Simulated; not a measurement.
Free-standing sheet of LuSeI, relaxed with PBE+D3(BJ):

```
Lu Se I
1.0
     4.09755    0.00000    0.00000
    -2.04877    3.54858    0.00000
     0.00000    0.00000   32.00000
Lu Se I
1 1 1
Cartesian
  0.0000 0.0000 16.2410
  0.0000 2.3657 17.5563
  2.0488 1.1829 14.2026
```

All runs: unnamed code, plane waves and PAW. First level: PBE+D3(BJ), scalar-relativistic. Plane waves to 420 eV, a k mesh through Γ of 6×6×1 on the computed 3-atom cell and Gaussian smearing (0.02 eV); no spin polarisation. No periodic images along c.

For this level, the band gap on the sampled k points is 2.84 eV. The least direct gap is 3.43 eV, the ionisation potential from the Kohn-Sham band edge is 6.74 eV (top face), 5.76 eV (bottom face) and the electron affinity from the Kohn-Sham band edge is 3.90 eV (top face), 2.92 eV (bottom face).

(1) What does r2SCAN give at the same atoms (6×6×1 mesh, 500 eV)?

Spin-orbit coupling is left out, which matters for the bands of heavy elements. The sheet is a generated trial structure of the 1T type, which may not exist.

Results:

(1) Band gap on the sampled k points 3.29 eV; least direct gap 3.88 eV; ionisation potential from the Kohn-Sham band edge 7.14 eV (top face), 6.05 eV (bottom face); electron affinity from the Kohn-Sham band edge 3.85 eV (top face), 2.76 eV (bottom face).

Wall-clock times with 3 atoms in the input: PBE+D3(BJ) cell relaxation, 49 s; r2SCAN single point, 64 s. They ran on 2 threads of Arm Neoverse N1. Launch command: `dft run input.yaml --threads 2 --pin off --max-ram 5632MiB --backend cpu --events-out ev --progress --plain --runs-dir out`. This isn't a like-for-like benchmark. The hosts were shared, and the program was a development build.
